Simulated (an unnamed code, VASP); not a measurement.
# Cross-check of InP (InP(110)) between VASP and the unnamed code, part 2 of 3

One calculation is typed for both programs; each brings its own data sets and cutoff. How far apart do they land? The structure shown is the end of the VASP relaxation below.

VASP 6.6.1 and the unnamed code.

So far: Starting point; VASP: relaxation, PBE.

## (3) the unnamed code: single point, PBE

Level of this step: the unnamed code beside VASP: Kohn-Sham DFT, plane waves, PBE (unnamed code).

The unnamed code runs on its default PAW (the set named soft_2) files.

The same cell, functional, mesh and smearing now go to the unnamed code, which takes its cutoff from its data sets.

Contents of input.yaml:

```yaml
crystal:
  lattice:
    - [4.11452994, 0.0, 0.0]
    - [0.0, 5.81882404, 0.0]
    - [0.0, 0.0, 33.38224676]
  atoms:
    - { symbol: In, position: [0.0, 0.05353081, 0.25263377] }
    - { symbol: In, position: [0.5, 0.47909195, 0.30123439] }
    - { symbol: In, position: [0.0, 0.98531447, 0.37102833] }
    - { symbol: In, position: [0.5, 0.48345621, 0.43429208] }
    - { symbol: In, position: [0.0, 0.98654067, 0.5] }
    - { symbol: In, position: [0.5, 0.48345621, 0.56570792] }
    - { symbol: In, position: [0.0, 0.98531447, 0.62897167] }
    - { symbol: In, position: [0.5, 0.47909195, 0.69876561] }
    - { symbol: In, position: [0.0, 0.05353081, 0.74736623] }
    - { symbol: P, position: [0.0, 0.74052881, 0.30607914] }
    - { symbol: P, position: [0.5, 0.27564207, 0.23159561] }
    - { symbol: P, position: [0.0, 0.74365969, 0.43539593] }
    - { symbol: P, position: [0.5, 0.24716273, 0.36858581] }
    - { symbol: P, position: [0.0, 0.74365969, 0.56460407] }
    - { symbol: P, position: [0.5, 0.24668587, 0.5] }
    - { symbol: P, position: [0.0, 0.74052881, 0.69392086] }
    - { symbol: P, position: [0.5, 0.24716273, 0.63141419] }
    - { symbol: P, position: [0.5, 0.27564207, 0.76840439] }
hamiltonian:
  xc: pbe
  pseudopotentials: { kind: paw }
kpoints:
  mp_grid: { grid: [6, 4, 1] }
scf:
  occupations: { method: gaussian, width: 0.03 }
  n_extra_bands: 8
efield:
  axis: 3
  dipole_correction: true
  ramp_width: 0.04
output:
  forces: true
  eigenvalues: true
```

Run with:

```sh
$ dft run input.yaml --threads 8 --pin off --max-ram 18432MiB --backend cpu --events-out ev --progress --plain --runs-dir out
```

Numbers of over 12 decimals in the logs are rounded to 6 here.

The log of the run:

```text
scf.n_extra_bands = 8 over 81 filled bands (N_el = 162.0): the run solves 89 bands
Engine: dft, aarch64-unknown-linux-gnu
Pseudopotentials: kind: paw
Pseudopotential: In, paw, valence charge 13, recommended cutoff 420 eV (normal), In.paw
Pseudopotential: P, paw, valence charge 5, recommended cutoff 420 eV (normal), P.paw
Functional definition: PBE
  parameter kappa = 0.804
  parameter beta = 0.066725
  exchange = pbe_x(kappa = kappa, mu = beta*pi^2/3)
  correlation = pbe_c(beta = beta)
Crystal: 18 atoms, lattice volume = 799.229 Å³
Basis set: ecut = 420 eV, 15585 PW (Γ), exchange–correlation on 60×80×450 points (8 copies of the dense FFT grid, shifted against one another)
Bands: 89, of which v1, the nominal top of the filled ones, is band 81 counted from 1 (80 counted from 0)
Symmetry: 2 space group operations
k-points: 12 of 24 (time reversal used)
Non-local potential: In, projectors of the file, l = 0: 2, l = 1: 2, l = 2: 2, l = 3: 2
Non-local potential: P, projectors of the file, l = 0: 2, l = 1: 2, l = 2: 2
PAW form: soft (Blöchl's): semilocal exchange-correlation on the pseudo side does not see the compensation charge
PAW one-centre angular grid: In, 590 points (default); XC on 64 Gauss nodes
PAW one-centre angular grid: P, 110 points (default); XC on 64 Gauss nodes
Initial density: superposition of atomic densities (neutral atoms: chi_scale 0, normalization atom), corrected by the library's trained network
Initial wavefunctions: pseudopotential atomic-orbital guess
Functional: x = pbe(κ = 0.804, μ = 0.219515), c = pbe(β = 0.066725)
SCF iter   1: F=—  HF=-57184.063614 eV  |F-HF|=—  |Δ(HF+E_count)|=         —  Δρ=1.56e-3  dr2=5.38e-2  ethr=1.77e-3  p=0.000 e·Å  D=4.12e-14 V/Å  ΔV_dip=-0.00 eV  dr2_dipole=6.71e-8  V_vac-E_F(+/−)=4.61/4.61 eV  ⟨swp⟩=8.8  Hψ=5376  notcnv=0
efield: sawtooth ramp at fractional position 0.9800 (placed from the atoms, in the widest stretch of the axis that holds none; the zero of the levels goes with the place), width 0.0400; the density the first Hamiltonian is built on has a dipole p = 0.000 e·Å; the dipole correction subtracts the counter field D = 4.12e-14 V/Å, which shifts the + side's vacuum level by -0.00 eV against the − side's; the planar-averaged density in the ramp window peaks in size at 1.4e-5 e/Å³
preconditioner: auto → Resta (q_TF=auto, 2.091 Å⁻¹)  ε∞=2.9  [insulator: Δε(μ)=0.699 eV  Ē_g=12.102 eV  σ=0.030 eV  W_gap=1.00  n_scr=126 (ndim 8)  ℏωp=16.7 eV  f_vac=0.397  D(μ)=0.00/eV (n_scr^D=0)  ε∞_Penn≈2.9  vacuum switching on, ρ_ref=1.1e-2 e/Å³]
SCF iter   2: F=—  HF=-57184.060573 eV  |F-HF|=—  |Δ(HF+E_count)|=   3.04e-3  Δρ=8.05e-4  dr2=3.18e-2  ethr=3.32e-5  p=-0.000 e·Å  D=-3.18e-5 V/Å  ΔV_dip=0.00 eV  dr2_dipole=3.11e-7  V_vac-E_F(+/−)=4.71/4.71 eV  ⟨swp⟩=3.3  Hψ=2399  notcnv=0  defer=32
SCF iter   3: F=—  HF=-57184.058621 eV  |F-HF|=—  |Δ(HF+E_count)|=   1.95e-3  Δρ=4.86e-4  dr2=6.51e-3  ethr=1.96e-5  p=0.000 e·Å  D=1.79e-5 V/Å  ΔV_dip=-0.00 eV  dr2_dipole=1.26e-7  V_vac-E_F(+/−)=4.58/4.58 eV  ⟨swp⟩=2.6  Hψ=1329  notcnv=0  defer=32
SCF iter   4: F=—  HF=-57184.058969 eV  |F-HF|=—  |Δ(HF+E_count)|=   3.48e-4  Δρ=2.65e-4  dr2=1.63e-3  ethr=4.02e-6  p=-0.000 e·Å  D=-1.54e-5 V/Å  ΔV_dip=0.00 eV  dr2_dipole=7.77e-8  V_vac-E_F(+/−)=4.59/4.59 eV  ⟨swp⟩=2.0  Hψ=1219  notcnv=0  defer=32
SCF iter   5: F=—  HF=-57184.059099 eV  |F-HF|=—  |Δ(HF+E_count)|=   1.29e-4  Δρ=9.99e-5  dr2=2.47e-4  ethr=1.01e-6  p=0.000 e·Å  D=2.45e-5 V/Å  ΔV_dip=-0.00 eV  dr2_dipole=1.96e-7  V_vac-E_F(+/−)=4.58/4.58 eV  ⟨swp⟩=2.0  Hψ=1290  notcnv=0  defer=32
SCF iter   6: F=—  HF=-57184.059172 eV  |F-HF|=—  |Δ(HF+E_count)|=   7.37e-5  Δρ=2.90e-5  dr2=1.10e-5  ethr=1.52e-7  p=-0.000 e·Å  D=-4.30e-5 V/Å  ΔV_dip=0.00 eV  dr2_dipole=6.45e-7  V_vac-E_F(+/−)=4.58/4.58 eV  ⟨swp⟩=2.0  Hψ=1385  notcnv=0  defer=32
SCF iter   7: F=—  HF=-57184.059120 eV  |F-HF|=—  |Δ(HF+E_count)|=   5.25e-5  Δρ=1.08e-5  dr2=4.82e-6  ethr=6.79e-9  p=0.001 e·Å  D=1.16e-4 V/Å  ΔV_dip=-0.00 eV  dr2_dipole=4.36e-6  V_vac-E_F(+/−)=4.58/4.58 eV  ⟨swp⟩=3.0  Hψ=2110  notcnv=0  defer=32
SCF iter   8: F=—  HF=-57184.059121 eV  |F-HF|=—  |Δ(HF+E_count)|=   8.29e-7  Δρ=6.04e-6  dr2=1.76e-6  ethr=2.98e-9  p=-0.000 e·Å  D=-7.12e-5 V/Å  ΔV_dip=0.00 eV  dr2_dipole=1.65e-6  V_vac-E_F(+/−)=4.58/4.58 eV  ⟨swp⟩=2.0  Hψ=1295  notcnv=0  defer=32
SCF iter   9: F=—  HF=-57184.059121 eV  |F-HF|=—  |Δ(HF+E_count)|=   1.75e-7  Δρ=2.71e-6  dr2=1.54e-7  ethr=1.09e-9  p=-0.000 e·Å  D=-1.83e-5 V/Å  ΔV_dip=0.00 eV  dr2_dipole=9.72e-8  V_vac-E_F(+/−)=4.58/4.58 eV  ⟨swp⟩=2.0  Hψ=1259  notcnv=0  defer=32
SCF iter  10: F=-57184.059121 eV  HF=-57184.059121 eV  |F-HF|=7.77e-9  |Δ(HF+E_count)|=   1.05e-7  Δρ=8.84e-7  dr2=2.02e-8  ethr=6.17e-11  p=-0.000 e·Å  D=-4.37e-6 V/Å  ΔV_dip=0.00 eV  dr2_dipole=6.85e-9  V_vac-E_F(+/−)=4.58/4.58 eV  ⟨swp⟩=12.7  Hψ=5571  notcnv=0
SCF 1 converged in 10 iterations: F = -57184.059121 eV  dr2 = 2.02e-8
  greatest PAW one-centre occupation: 0.982 electrons in one spin orbital (limit 2), on the In atom at site 8 (counted from 0), in its partial waves of l = 2
SCF converged after 10 iterations
Free energy (F): -57184.059121 eV
Harris-Foulkes:  -57184.059121 eV  (|F-HF|=7.77e-9)
Internal energy: -57184.059121 eV  (E = F + TS)
E sigma→0 (E₀):  -57184.059121 eV
Fermi energy:    2.259943 eV
Dipole field:    D = 0.000051 V/Å  (p = 0.000227 e·Å, saw-weighted, corrected)
Work function:   Φ+ = 4.5793 eV   Φ− = 4.5810 eV
Levels:          The Fermi level and band energies are counted from a zero that moves with the ramp; work functions are not
--- Per-component energies (eV) ---
  E_band       = -1298.357235
  E_kinetic    = 2807.647407
  E_local      = -111409.120833  (includes V_loc(G=0)·N_el)
  E_nonlocal   = 3611.457869
  E_hartree    = 53964.073722
  E_xc         = -2483.415068
  E_vxc        = -1430.402637  (∫ρ·V_xc dr)
  E_paw        = -42523.583908  (= ΣΔE_a)
  E_vpaw       = -2806.080260  (= ΣTr[D̂ρ^β])
  E_aug_tail   = 0.000261  (compensation charges beyond the density's cutoff)
  E_efield     = 0.000000  (sawtooth field / dipole correction)
  E_vefield    = 0.000000  (∫n·V_field dr)
  E_ewald      = 38848.881430
  E_smearing   = -0.000000  (= −TS)
  E_closure    = -0.000000  (closes the sum)
  Σ components = -57184.059121   (vs F -57184.059121, Δ=0.00e0)
--- Forces (eV/Å), atoms counted from 1 ---
  atom   1  In     0.00000000     0.02944385     0.04008382
  atom   2  In    -0.00000000     0.05121182     0.02648623
  atom   3  In     0.00000000     0.03889412    -0.00511027
  atom   4  In     0.00000000     0.03303008    -0.00534223
  atom   5  In     0.00000000     0.02231943     0.00003679
  atom   6  In     0.00000000     0.03303872     0.00541009
  atom   7  In     0.00000000     0.03890859     0.00515838
  atom   8  In    -0.00000000     0.05122692    -0.02645824
  atom   9  In    -0.00000000     0.02945164    -0.04007450
  atom  10  P     -0.00000000     0.00443714    -0.01794362
  atom  11  P      0.00000000    -0.06968355     0.16275570
  atom  12  P     -0.00000000    -0.03210810     0.00026791
  atom  13  P     -0.00000000    -0.03760315     0.01445704
  atom  14  P     -0.00000000    -0.03211057    -0.00034981
  atom  15  P     -0.00000000    -0.05759569    -0.00004563
  atom  16  P     -0.00000000     0.00443106     0.01791626
  atom  17  P     -0.00000000    -0.03760866    -0.01451825
  atom  18  P     -0.00000000    -0.06968299    -0.16275930
  max |Σ_I F_I| component: 2.96e-5 eV/Å
--- Band table (eV; the first three rows and the last of 12) ---
  k-point 0: bands = [... 77 lower, 1.6021, 1.6113, 1.7992, 1.8946, 2.6252, 3.2451, 3.3566, 3.8931, ... 4 higher]
  k-point 1: bands = [... 77 lower, 1.3588, 1.3829, 1.4531, 1.4675, 3.4592, 3.5634, 3.6342, 3.6826, ... 4 higher]
  k-point 2: bands = [... 77 lower, 1.0205, 1.0320, 1.0435, 1.0545, 3.4177, 3.5324, 3.6010, 3.7708, ... 4 higher]
  k-point 11: bands = [... 77 lower, 0.6882, 0.6951, 0.9868, 1.0284, 2.8876, 3.2934, 3.3319, 4.2137, ... 4 higher]
```

Run time: 15 s. Hardware: 8 threads of Arm Neoverse V2, shared host; peak memory 2.9 GiB.

## (4) Comparison

Known differences besides the potentials themselves: the data sets hold 162 valence electrons in the unnamed code (default PAW (the set named soft_2) files) and 72 in VASP; the cutoff is 420 eV in the unnamed code and 320 eV in VASP (PREC = Normal, projectors in real space); VASP leaves aspherical gradient terms in its spheres out (LASPH is not set), the unnamed code keeps them. Total energies have different zeros and are not compared.

Both answers:

| quantity | unnamed code | VASP | difference |
| --- | --- | --- | --- |
| gap on the k mesh (eV) | 0.731 | 0.765 | -0.035 |

At this near-relaxed geometry the largest component of a force difference is 163 meV/Å. A gap on the mesh is an upper bound, since the band edges may lie between its points. VASP's last cycles still show a density residual of 3e-03, so its state may not be settled.

## (5) What the set-up changes

Further runs change the set-up of one program: the unnamed code's method, potentials or start, or VASP's data sets, cutoff or form of LDA. The table gives the unnamed code less VASP for each quantity, since a change that brings one quantity closer may part another.

| run | r.m.s. force difference (meV/Å) | gap on the k mesh (eV) |
| --- | --- | --- |
| as above | 40 | -0.035 |
| unnamed code's larger PAW set (cutoff 620 eV) | 40 | -0.034 |
| norm-conserving potentials (cutoff 952 eV) | 38 | -0.038 |

Wall times of the further runs, in the table's order: the unnamed code 47 s and the unnamed code 61 s, on 8 threads of Arm Neoverse V2, shared host.

## (6) the unnamed code: band structure, PBE

The same path points are solved in both programs, so levels can be compared one by one.

Contents of input.yaml:

```yaml
crystal:
  lattice:
    - [4.1145299406, 0.0, 0.0]
    - [0.0, 5.8188240447, 0.0]
    - [0.0, 0.0, 33.3822467608]
  atoms:
    - { symbol: In, position: [0.0, 0.0535308061, 0.2526337712] }
    - { symbol: In, position: [0.5, 0.4790919469, 0.30123439] }
    - { symbol: In, position: [0.0, 0.9853144717, 0.3710283291] }
    - { symbol: In, position: [0.5, 0.4834562113, 0.434292082] }
    - { symbol: In, position: [0.0, 0.9865406731, 0.5] }
    - { symbol: In, position: [0.5, 0.4834562113, 0.565707918] }
    - { symbol: In, position: [0.0, 0.9853144717, 0.6289716709] }
    - { symbol: In, position: [0.5, 0.4790919469, 0.69876561] }
    - { symbol: In, position: [0.0, 0.0535308061, 0.7473662288] }
    - { symbol: P, position: [0.0, 0.7405288095, 0.3060791407] }
    - { symbol: P, position: [0.5, 0.2756420689, 0.2315956105] }
    - { symbol: P, position: [0.0, 0.7436596864, 0.4353959279] }
    - { symbol: P, position: [0.5, 0.247162729, 0.3685858107] }
    - { symbol: P, position: [0.0, 0.7436596864, 0.5646040721] }
    - { symbol: P, position: [0.5, 0.2466858673, 0.5] }
    - { symbol: P, position: [0.0, 0.7405288095, 0.6939208593] }
    - { symbol: P, position: [0.5, 0.247162729, 0.6314141893] }
    - { symbol: P, position: [0.5, 0.2756420689, 0.7684043895] }
hamiltonian:
  xc: pbe
  pseudopotentials: { kind: paw }
kpoints:
  mp_grid: { grid: [6, 4, 1] }
  band_path:
    path:
      - [0.0, 0.0, 0.0]
      - [0.07692, 0.0, 0.0]
      - [0.15385, 0.0, 0.0]
      - [0.26923, 0.0, 0.0]
      - [0.34615, 0.0, 0.0]
      - [0.42308, 0.0, 0.0]
      - [0.5, 0.0, 0.0]
      - [0.5, 0.07692, 0.0]
      - [0.5, 0.19231, 0.0]
      - [0.5, 0.26923, 0.0]
      - [0.5, 0.34615, 0.0]
      - [0.5, 0.46154, 0.0]
      - [0.5, 0.5, 0.0]
      - [0.42308, 0.5, 0.0]
      - [0.30769, 0.5, 0.0]
      - [0.23077, 0.5, 0.0]
      - [0.11538, 0.5, 0.0]
      - [0.03846, 0.5, 0.0]
      - [0.0, 0.5, 0.0]
      - [0.0, 0.38462, 0.0]
      - [0.0, 0.30769, 0.0]
      - [0.0, 0.23077, 0.0]
      - [0.0, 0.11538, 0.0]
      - [0.0, 0.03846, 0.0]
      - [0.03846, 0.03846, 0.0]
      - [0.11538, 0.11538, 0.0]
      - [0.19231, 0.19231, 0.0]
      - [0.30769, 0.30769, 0.0]
      - [0.38462, 0.38462, 0.0]
      - [0.5, 0.5, 0.0]
    npoints: 1
scf:
  occupations: { method: gaussian, width: 0.03 }
  n_extra_bands: 15
efield:
  axis: 3
  dipole_correction: true
  ramp_width: 0.04
output:
  forces: true
  eigenvalues: true
```

The log of the run:

```text
[...]
Crystal: 18 atoms, lattice volume = 799.229 Å³
Basis set: ecut = 420 eV, 15585 PW (Γ), exchange–correlation on 60×80×450 points (8 copies of the dense FFT grid, shifted against one another)
Bands: 96, of which v1, the nominal top of the filled ones, is band 81 counted from 1 (80 counted from 0)
Symmetry: 2 space group operations
[...]
k-point 0: bands = [... 77 lower, 1.6021, 1.6113, 1.7992, 1.8947, 2.6253, 3.2451, 3.3567, 3.8932, ... 11 higher]
  k-point 1: bands = [... 77 lower, 1.3589, 1.3829, 1.4532, 1.4676, 3.4593, 3.5635, 3.6342, 3.6827, ... 11 higher]
  k-point 2: bands = [... 77 lower, 1.0205, 1.0320, 1.0435, 1.0546, 3.4178, 3.5325, 3.6011, 3.7709, ... 11 higher]
  k-point 11: bands = [... 77 lower, 0.6883, 0.6952, 0.9869, 1.0284, 2.8876, 3.2934, 3.3319, 4.2138, ... 11 higher]
[key lines of the parts left out:]
SCF converged after 9 iterations
Free energy (F): -57184.059121 eV
Fermi energy:    2.260002 eV
Dipole field:    D = 0.000005 V/Å  (p = 0.000021 e·Å, saw-weighted, corrected)
Work function:   Φ+ = 4.5802 eV   Φ− = 4.5804 eV
```

Run time: 34 s. Hardware: 8 threads; peak memory 4.1 GiB; 4.5 min of CPU time.

[end of part 2 of 3]

[Lines on the potential files, build, host, timing and source positions are cut from VASP's logs without a mark.]

[Logs are printed without paths, hosts, clocks, repeated set-up lines and the standing remarks that a program may print on its own settings, such as how far it seeks lower states.]

[Hosts, paths, dates, database ids (printed as entryN), source tags and the programs' standing remarks are cut or masked in the printed files.]
